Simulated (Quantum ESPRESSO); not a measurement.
**TiS in Quantum ESPRESSO: the effect of functional**

The system is TiS.

```
Ti S
1.0
     4.35388    0.00000    0.00000
     0.00000    4.35388    0.00000
     0.00000    0.00000    5.42059
Ti S
2 2
Direct
  0.00000 0.50000 0.00000
  0.50000 0.00000 0.50000
  0.00000 0.00000 0.25000
  0.00000 0.00000 0.75000
```

The cell comes from a database or a generator and needn't be the stable form of this composition.

Alike in all runs:

```yaml
Program: Quantum ESPRESSO 7.5
Task: single point
Potentials_or_basis: PseudoDojo 0.4.1 SR LDA standard
Cutoff: 1143 eV
Density_cutoff: 4572 eV
k_mesh: 5 × 5 × 4
Occupations: gaussian, width 0.05 eV
Spin: collinear spin, antiferromagnetic start
Starting_moments: "[2.0, -2.0, 0.0, 0.0] μB"
Hubbard_terms: Ti d U = 7 eV
```

```tsv
functional	pressure (GPa)
LDA	-1.0
PBEsol	0.5
revPBE	4.2
RPBE	4.6
PW91	?
```

Q: What does the run with functional PW91 give?

A: Pressure 2.9 GPa.

Caveats: the potentials were made for another functional, which shifts forces and pressure (some runs).

Runs at the PBE level aren't shown here.

Wall-clock times with 4 atoms in the input: PW91+U single point, 2.7 min; RPBE+U single point, 2.7 min; LDA+U single point, 2.8 min; revPBE+U single point, 3 min; PBEsol+U single point, 3.1 min. They ran on 2 MPI ranks of Arm Neoverse V2. This isn't a like-for-like benchmark. The hosts were shared, so the times are rough.
